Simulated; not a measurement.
## Energy ranking of Er3RuC structures

Method: DFT PBE, scalar-relativistic, plane waves, PAW, and for the lanthanide a 4f-in-core norm-conserving potential. All cells share a 770 eV cutoff and Γ-centred k meshes spaced at most about 0.3 Å⁻¹ (about 0.25 or finer for metals, 2π included). No spin polarisation.

Energies over the elements count from the elements' standard structures at the same level, with no fitted energy shifts.

All energies are static (0 K, no zero-point motion). Larger cells and other orderings weren't all tried, so the list isn't exhaustive. The reference form of C is held partly by dispersion forces, which this level lacks.

Invented guesses were relaxed alike, and ends that match in structure were merged. ΔE counts from the first row. Coordination counts Er or Ru atoms around C (for each partner element, those within 1.25 times its shortest distance or 1.15 times the sum of covalent radii, where it is the nearest in units of that sum or under 1.3; the shortest distance is added where it is long for a bond). The ends were matched against large subsets of the Crystallography Open Database and the Materials Project, so a missing match doesn't prove that a structure is unreported.

```tsv
#	reached from	type and space group	atoms	Å³/atom	coordination	ΔE (meV/atom)	gap on mesh (eV)	in databases
1	CsPbCl3 type (Pm-3m)	antiperovskite, Pm-3m (No. 221)	5	20.9	C 6	0	0.00	no match
2	RbVBr3 type (P6_3/mmc)	P6_3/mmc (No. 194)	10	20.0	C 6	10	0.00	no match
3	random cell	P4/mmm (No. 123)	5	24.9	C 6	477	0.00	no match
4	CeBPd3 type (Pm-3m)	antiperovskite, Pm-3m (No. 221)	5	26.9	C 12 from 3.6 Å	1113	0.00	no match
```

The lowest: Space group Pm-3m (No. 221), cubic, a = 4.710 Å. Er is surrounded by 2 C at 2.36 Å, 4 Ru at 3.33 Å and 8 Er at 3.33 Å; Ru is surrounded by 12 Er at 3.33 Å; C is surrounded by 6 Er at 2.36 Å. Its energy over the elements is −0.08 eV/atom. A negative formation energy is needed for stability but isn't enough: competing phases decide. An observed structure of this formula, if there is one, may be missing.

```
CELL_PARAMETERS angstrom
4.71027 0.00000 0.00000
0.00000 4.71027 0.00000
0.00000 0.00000 4.71027
ATOMIC_POSITIONS crystal
Er 0.00000 0.50000 0.50000
Er 0.50000 0.50000 0.00000
Er 0.50000 0.00000 0.50000
Ru 0.00000 0.00000 0.00000
C 0.50000 0.50000 0.50000
```

The second: Space group P6_3/mmc (No. 194), hexagonal, a = 6.732 Å, c = 5.108 Å. Er is surrounded by 2 C at 2.37 Å, 4 Ru at 3.18–3.37 Å and 8 Er at 3.24–3.46 Å; Ru has 12 Er at 3.18–3.37 Å; around C lie 6 Er at 2.37 Å and 2 C at 2.55 Å. Counting Er or Ru atoms around C, the first and the second both have C 6. Cells relaxed within their symmetry can be saddle points.

```
CELL_PARAMETERS angstrom
6.73160 0.00000 0.00000
-3.36580 5.82974 0.00000
0.00000 0.00000 5.10835
ATOMIC_POSITIONS crystal
Er 0.17126 0.34253 0.25000
Er 0.82874 0.17126 0.75000
Er 0.65747 0.82874 0.25000
Er 0.82874 0.65747 0.75000
Er 0.17126 0.82874 0.25000
Er 0.34253 0.17126 0.75000
Ru 0.33333 0.66667 0.75000
Ru 0.66667 0.33333 0.25000
C 0.00000 0.00000 0.00000
C 0.00000 0.00000 0.50000
```

Some structure types and database cells were kept out of the candidates from the start, so a known form may be missing.

The lanthanide is trivalent by construction, without f bands, f moments or other valences. The reference runs of the other elements, and any phases without the lanthanide, used 420 eV, which shifts energies against them by under 10 meV/atom. The lanthanide's reference is the lowest of its hcp, dhcp and fcc cells.
